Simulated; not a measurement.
Equation of state of chromium, dhcp

Computed with DFT, RPBE, plane waves (420 eV) with PAW, scalar-relativistic. (PAW data from PBE, frozen cores regenerated.)

The cell is scaled uniformly from the relaxed one, with fractional coordinates and shape fixed. Energies are extrapolated to zero smearing, pressures are those at the given smearing. Magnetic state: non-magnetic.

```tsv
V (Å³/atom)	E − E₀ (meV/atom)	P (GPa)
10.696	151.3	37.23
11.183	62.2	22.21
11.669	14.4	9.99
12.155	0.0	0.05
12.641	12.8	-8.03
13.127	47.8	-14.58
13.614	100.7	-19.87
```

Problem. Fit a third-order Birch-Murnaghan equation.

Solution. V₀ = 12.15 Å³/atom, B₀ = 223 GPa, B₀′ = 4.2.

Time and hardware: 7 timed runs behind this (RPBE equation of state; inputs of 4 atoms) needed 19 to 34 s of wall time each (median 22 s), on 2 threads (processor not recorded). The program was a development build.
